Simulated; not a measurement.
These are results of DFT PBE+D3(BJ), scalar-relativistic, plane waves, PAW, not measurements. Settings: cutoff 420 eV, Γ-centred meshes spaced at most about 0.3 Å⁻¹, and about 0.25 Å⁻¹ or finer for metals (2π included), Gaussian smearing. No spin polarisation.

These are static total energies at zero pressure.

Two relaxed structures of HCl4:

1.

```
CELL_PARAMETERS angstrom
0.00000 4.17229 4.17229
4.17229 0.00000 4.17229
4.17229 4.17229 0.00000
ATOMIC_POSITIONS crystal
H 0.00000 0.00000 0.00000
Cl 0.61944 0.12685 0.12685
Cl 0.12685 0.61944 0.12685
Cl 0.12685 0.12685 0.61944
Cl 0.12685 0.12685 0.12685
```

2.

```
CELL_PARAMETERS angstrom
-2.88197 2.88197 2.88197
2.88197 -2.88197 2.88197
2.88197 2.88197 -2.88197
ATOMIC_POSITIONS crystal
H 0.00000 0.00000 0.00000
Cl 0.37675 0.37675 0.37675
Cl 0.62325 0.00000 0.00000
Cl 0.00000 0.00000 0.62325
Cl 0.00000 0.62325 0.00000
```

Task: Which form is favoured at zero pressure, and by what margin per atom?

Result: Cell 2 is lower, by 23 meV/atom. Cell 1 has space group F-43m (No. 216), 29.1 Å³/atom and no gap on its mesh; cell 2 has space group I-43m (No. 217), 19.1 Å³/atom and no gap. Counting Cl atoms around H (those within 1.25 times the shortest such distance or 1.15 times the sum of covalent radii, 1.27 where that leaves under three), cell 1 and cell 2 both have H 4. Even the lower one lies +0.41 eV/atom against the reference forms of the elements (uncorrected), so neither is stable at this level. Both come from invented guesses. The lowest form computed isn't among them: it has space group I4/mmm (No. 139), 20.6 Å³/atom and lies 170 meV/atom below the best shown.

The k mesh leaves some 4 meV/atom of noise in the energy of each metallic cell. In F-43m, I-43m an odd number of electrons in the primitive cell allows no gap without spin; a larger cell or a magnetic state could open one. With hydrogen, zero-point motion can shift such differences by 10 meV/atom or more. A magnetic state wasn't ruled out in cells without spin, among them F-43m, I-43m. Cells relaxed within their symmetry can be saddle points. Some candidate types were left out of the draw beforehand, so a known form may be missing.
